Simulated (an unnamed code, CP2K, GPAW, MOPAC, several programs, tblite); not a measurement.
## What each method gives for Rb₂PtCl₆ (vacancy-ordered double perovskite)

Rb₂PtCl₆ in the vacancy-ordered double perovskite structure, relaxed with r2SCAN in the unnamed code, was computed with several methods. The symmetry is Fm-3m (No. 225, cubic); a = 9.993 Å in the conventional setting, 27.72 Å³ an atom. Rb has 12 Cl at 3.54 Å; Pt has 6 Cl at 2.34 Å; Cl has 1 Pt at 2.34 Å and 4 Rb at 3.54 Å. These are computed values for a spin-unpolarised cell that may be hypothetical; none is a measurement.

```
Rb Pt Cl
1.0
     0.00000    4.99631    4.99631
     4.99631    0.00000    4.99631
     4.99631    4.99631    0.00000
Rb Pt Cl
2 1 6
Direct
  0.25000 0.25000 0.25000
  0.75000 0.75000 0.75000
  0.00000 0.00000 0.00000
  0.23370 0.76630 0.76630
  0.23370 0.76630 0.23370
  0.76630 0.23370 0.76630
  0.76630 0.23370 0.23370
  0.76630 0.76630 0.23370
  0.23370 0.23370 0.76630
```

Gaps and times are for a single point on this cell; volume and bulk modulus come from each method's own relaxation or energy curve at fixed shape, which is too stiff where a cell has free coordinates or axes. Times are rough, from shared hosts (Arm Neoverse V1), and each method has its own mesh and cell size. A double dagger marks a value from a curve with shape and coordinates held. GFN1-xTB (tblite): levels, charges or heat of formation failed a check of plausibility, so no values are given. PM6 (MOPAC), PM7 (MOPAC), GFN1-xTB (tblite), GFN2-xTB (tblite) treat a cluster of cells at its zone centre, which samples few k points: where these miss a band edge, the gap comes out too large for that reason alone. Gaps from k meshes are read at a limited set of points (mesh, symmetry points, PBE's band edges), so each method's own least gap may be somewhat smaller. xTB and the PM methods were fitted mostly to molecules, and can miss a solid's gap by electronvolts. Minimal bases can be far off for gaps. GLLB-SC's gap includes the derivative discontinuity. d marks a direct gap, i an indirect one (no mark: not told apart), a dash a value that wasn't computed or didn't pass its checks.

```json
{"method": "GFN1-xTB (tblite)", "kind": "tight binding", "gap (eV)": "–", "own volume (Å³/atom)": "–", "bulk modulus (GPa)": "–", "atoms computed": "36", "processor time": "–"}
{"method": "light PBE (260 eV, its own mesh)", "kind": "light plane-wave", "gap (eV)": "1.83 d", "own volume (Å³/atom)": "–", "bulk modulus (GPa)": "–", "atoms computed": "9", "processor time": "2.8 s"}
{"method": "GFN2-xTB (tblite)", "kind": "tight binding", "gap (eV)": "2.05", "own volume (Å³/atom)": "28.26‡", "bulk modulus (GPa)": "25‡", "atoms computed": "36", "processor time": "–"}
{"method": "PBE", "kind": "semilocal", "gap (eV)": "1.83 d", "own volume (Å³/atom)": "29.79", "bulk modulus (GPa)": "36‡", "atoms computed": "9", "processor time": "7.6 s"}
{"method": "PM6 (MOPAC)", "kind": "semi-empirical", "gap (eV)": "7.03", "own volume (Å³/atom)": "–", "bulk modulus (GPa)": "–", "atoms computed": "36", "processor time": "–"}
{"method": "PBE/SZV (CP2K)", "kind": "small basis", "gap (eV)": "1.80 i", "own volume (Å³/atom)": "–", "bulk modulus (GPa)": "–", "atoms computed": "9", "processor time": "–"}
{"method": "r2SCAN", "kind": "semilocal", "gap (eV)": "2.15 d", "own volume (Å³/atom)": "27.72", "bulk modulus (GPa)": "44‡", "atoms computed": "9", "processor time": "22 s"}
{"method": "PM7 (MOPAC)", "kind": "semi-empirical", "gap (eV)": "3.58", "own volume (Å³/atom)": "–", "bulk modulus (GPa)": "–", "atoms computed": "36", "processor time": "–"}
{"method": "PBE/DZVP (CP2K)", "kind": "small basis", "gap (eV)": "1.81 d", "own volume (Å³/atom)": "28.73‡", "bulk modulus (GPa)": "38‡", "atoms computed": "9", "processor time": "–"}
{"method": "GLLB-SC (GPAW)", "kind": "model potential", "gap (eV)": "3.31", "own volume (Å³/atom)": "–", "bulk modulus (GPa)": "–", "atoms computed": "9", "processor time": "–"}
```

Against r2SCAN (2.15 eV) the nearest gap at the points sampled is that of GFN2-xTB (tblite) (-0.10 eV) and the farthest that of PM6 (MOPAC) (+4.88 eV). r2SCAN is only a yardstick of convenience: semilocal gaps usually lie below measured ones, which GLLB-SC and hybrids aim to mend.

Volumes against r2SCAN's: PBE +7.5 %.

Spin-orbit coupling is left out, which matters wherever the heavy atoms make up the band edges.
